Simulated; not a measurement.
Relaxed sheet of TaTe2 (a trial structure of the 1T type):

```
Ta Te
1.0
     3.61798    0.00000    0.00000
    -1.80899    3.13326    0.00000
     0.00000    0.00000   32.00000
Ta Te
1 2
Cartesian
  0.0000 0.0000 16.0000
  0.0000 2.0888 17.8550
  1.8090 1.0444 14.1450
```

Method: DFT PBE+D3(BJ), scalar-relativistic, plane waves, PAW. Settings: cutoff 420 eV, Γ-centred mesh 15×15×1 on the computed 3-atom cell, Gaussian smearing of 0.10 eV; no spin polarisation. No periodic images along c.

Atoms relax at each strain; stress is positive in compression. Unstrained: gap none (metal or semimetal), thickness 3.710 Å.

Task: Which strain in the plane gives ΔE (meV/cell) = 20.1, σxx (N/m) = 1.67, σyy (N/m) = 1.67?

Result: Biaxial strain of -2 %. Stress that grows in proportion gives ΔE = ½σεA, with A = 11.34 Å² unstrained and both stresses added, so ε is about -1.7 %; positive stress means squeezing. The gap is then none (metal or semimetal).

Spin-orbit coupling is left out, which matters for the bands of heavy elements.

Wall time of the runs with 3 atoms in the input, where recorded: PBE+D3(BJ) cell relaxation, 38 s; PBE+D3(BJ) relaxation (5 runs), 60 to 81 s each. They ran on one thread (processor not recorded). Each time covers all that its run computed. The program was a development build.
